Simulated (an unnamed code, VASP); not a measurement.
## YN: VASP beside the unnamed code

```xyz
2
Lattice="-1.7344 1.7344 2.4527 1.7344 -1.7344 2.4527 1.7344 1.7344 -2.4527" Properties=species:S:1:pos:R:3 pbc="T T T"
Y     0.0000    0.0000    4.9049
N     0.0000    0.0000    2.4531
```

Alike in both runs: functional PBE; k mesh 8 × 8 × 8; occupations gaussian, width 0.1 eV; no spin polarisation.

The unnamed code relaxed the structure, and its values are those at the end. VASP's run is a single point on that final structure, the one shown.

```csv
,VASP,unnamed code
version,VASP 6.6.1,unnamed code
potentials or method,"VASP PAW PBE potentials, release 64 (Y_sv, N)","scalar-relativistic, plane waves, PAW"
plane-wave cutoff (eV),520,420
valence electrons in the cell,16,16
```

|  | VASP | unnamed code | unnamed code less VASP |
| --- | --- | --- | --- |
| gap on the k mesh at the Fermi level (eV) | 0.20 | 0.21 | +0.003 |
| least direct gap on the mesh (eV) | 0.60 | 0.60 | +0.004 |
| pressure (GPa) | -0.1 | 0.1 | +0.16 |

A k mesh can miss the band edges.

How long it took:

- unnamed code: 8 s of wall time on 1 thread of an Intel Xeon 6975P-C (Granite Rapids), started by `dft run input.yaml --threads 1 --pin off --max-ram 2048MiB --backend cpu --events-out ev --progress --plain --runs-dir out`.

Each time is that of a single run on a host shared with other jobs, which can slow it. The unnamed code's time covers its whole relaxation, of 7 steps. The unnamed code was a development build.
